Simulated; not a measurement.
# Cu27H5C4N: the cost of one run

Computed with an electronic-structure code (DFT PBE+D3(BJ), scalar-relativistic, plane waves, PAW, and further levels as typed in the inputs, unless a step's input says otherwise).

**1. The system as given**

The structure is monoclinic, space group Cm (No. 8). The conventional cell has a = 13.282 Å, b = 7.669 Å, c = 22.174 Å, α = 90.00°, β = 90.00°, γ = 90.00°. Cu (site symmetry 1) has 9 Cu at 2.56 Å as nearest neighbours. Around Cu (site symmetry m) lie 9 Cu at 2.56 Å. Cu (site symmetry m) has 12 Cu at 2.56 Å as nearest neighbours. Cu (site symmetry 1) is surrounded by 12 Cu at 2.56 Å. Only part of the 24 independent sites is listed.

Coordinates:

```cif
data_structure
_symmetry_space_group_name_H-M 'Cm'
_symmetry_Int_Tables_number 8
_cell_length_a 13.2824
_cell_length_b 7.6686
_cell_length_c 22.1742
_cell_angle_alpha 90.000
_cell_angle_beta 90.000
_cell_angle_gamma 90.000
_cell_volume 2258.60
loop_
_atom_site_label
_atom_site_type_symbol
_atom_site_symmetry_multiplicity
_atom_site_Wyckoff_symbol
_atom_site_fract_x
_atom_site_fract_y
_atom_site_fract_z
_atom_site_occupancy
Cu1 Cu 4 b 0.44444 0.33333 0.59412 1
Cu2 Cu 2 a 0.44444 0.00000 0.59412 1
Cu3 Cu 4 b 0.27778 0.16667 0.59412 1
Cu4 Cu 2 a 0.77778 0.00000 0.59412 1
Cu5 Cu 2 a 0.11111 0.00000 0.59412 1
Cu6 Cu 4 b 0.61111 0.16667 0.59412 1
Cu7 Cu 2 a 0.88889 0.00000 0.50000 1
Cu8 Cu 4 b 0.38889 0.16667 0.50000 1
Cu9 Cu 4 b 0.72222 0.83333 0.50000 1
Cu10 Cu 2 a 0.22222 0.00000 0.50000 1
Cu11 Cu 4 b 0.55556 0.66667 0.50000 1
Cu12 Cu 2 a 0.55556 0.00000 0.50000 1
Cu13 Cu 2 a 0.00000 0.00000 0.40588 1
Cu14 Cu 4 b 0.50000 0.16667 0.40588 1
Cu15 Cu 4 b 0.33333 0.33333 0.40588 1
Cu16 Cu 2 a 0.33333 0.00000 0.40588 1
Cu17 Cu 4 b 0.16667 0.16667 0.40588 1
Cu18 Cu 2 a 0.66667 0.00000 0.40588 1
N1 N 2 a 0.24224 0.00000 0.28862 1
C1 C 4 b 0.30518 0.15006 0.28862 1
C2 C 4 b 0.40703 0.09274 0.28862 1
H1 H 2 a 0.16092 0.00000 0.28637 1
H2 H 4 b 0.78006 0.78401 0.28637 1
H3 H 4 b 0.47282 0.17553 0.28637 1
```

**2. Relaxing the atoms: Cu27H5C4N slab, no spin**

Input file input.yaml:

```yaml
crystal:
  lattice:
    - [7.668573042, 0.0, 0.0]
    - [3.834286521, 6.6411790651, 0.0]
    - [0.0, 0.0, 22.1742424462]
  atoms:
    - { symbol: Cu, position: [0.1111111111, 0.1111111111, 0.4058763235] }
    - { symbol: Cu, position: [0.4444444444, 0.1111111111, 0.4058763235] }
    - { symbol: Cu, position: [0.7777777778, 0.1111111111, 0.4058763235] }
    - { symbol: Cu, position: [0.1111111111, 0.4444444444, 0.4058763235] }
    - { symbol: Cu, position: [0.4444444444, 0.4444444444, 0.4058763235] }
    - { symbol: Cu, position: [0.7777777778, 0.4444444444, 0.4058763235] }
    - { symbol: Cu, position: [0.1111111111, 0.7777777778, 0.4058763235] }
    - { symbol: Cu, position: [0.4444444444, 0.7777777778, 0.4058763235] }
    - { symbol: Cu, position: [0.7777777778, 0.7777777778, 0.4058763235] }
    - { symbol: Cu, position: [-0.1111111111, 0.2222222222, 0.5] }
    - { symbol: Cu, position: [0.2222222222, 0.2222222222, 0.5] }
    - { symbol: Cu, position: [0.5555555556, 0.2222222222, 0.5] }
    - { symbol: Cu, position: [-0.1111111111, 0.5555555556, 0.5] }
    - { symbol: Cu, position: [0.2222222222, 0.5555555556, 0.5] }
    - { symbol: Cu, position: [0.5555555556, 0.5555555556, 0.5] }
    - { symbol: Cu, position: [-0.1111111111, 0.8888888889, 0.5] }
    - { symbol: Cu, position: [0.2222222222, 0.8888888889, 0.5] }
    - { symbol: Cu, position: [0.5555555556, 0.8888888889, 0.5] }
    - { symbol: Cu, position: [0.0, 0.0, 0.5941236765] }
    - { symbol: Cu, position: [0.3333333333, 0.0, 0.5941236765] }
    - { symbol: Cu, position: [0.6666666667, 0.0, 0.5941236765] }
    - { symbol: Cu, position: [0.0, 0.3333333333, 0.5941236765] }
    - { symbol: Cu, position: [0.3333333333, 0.3333333333, 0.5941236765] }
    - { symbol: Cu, position: [0.6666666667, 0.3333333333, 0.5941236765] }
    - { symbol: Cu, position: [0.0, 0.6666666667, 0.5941236765] }
    - { symbol: Cu, position: [0.3333333333, 0.6666666667, 0.5941236765] }
    - { symbol: Cu, position: [0.6666666667, 0.6666666667, 0.5941236765] }
    - { symbol: "N", position: [0.2422350518, 0.5155298963, 0.7113768366] }
    - { symbol: C, position: [0.1551182024, 0.3896351676, 0.7113768366] }
    - { symbol: C, position: [0.3142886066, 0.1859332175, 0.7113768366] }
    - { symbol: C, position: [0.4997781759, 0.1859332175, 0.7113768366] }
    - { symbol: C, position: [0.45524663, 0.3896351676, 0.7113768366] }
    - { symbol: H, position: [0.160924189, 0.678151622, 0.7136317051] }
    - { symbol: H, position: [-0.0039498484, 0.4398880445, 0.7136317051] }
    - { symbol: H, position: [0.2972900075, 0.0543694778, 0.7136317051] }
    - { symbol: H, position: [0.6483405147, 0.0543694778, 0.7136317051] }
    - { symbol: H, position: [0.5640618039, 0.4398880445, 0.7136317051] }
scf:
  occupations: { method: gaussian, width: 0.1 }
output:
  forces: true
  write_density: true
  write_potential: true
  elf: true
  volumetric_format: npy
hamiltonian:
  xc: pbe
  dispersion: d3bj
kpoints:
  mp_grid: { grid: [4, 4, 1] }
efield:
  axis: 3
  dipole_correction: true
relax:
  f_tol: 0.01
  max_steps: 70
  constraints: [{ sites: [0, 1, 2, 3, 4, 5, 6, 7, 8] }]
  escape_saddle: false
```

Command:

```sh
> dft run input.yaml --threads 8 --pin off --max-ram 15360MiB --backend cpu --events-out ev --progress --plain --runs-dir out
```

Q: Estimate wall time and peak memory on 8 threads of Arm Neoverse V1, shared host.

About 28 min, with a peak of 12 GiB.
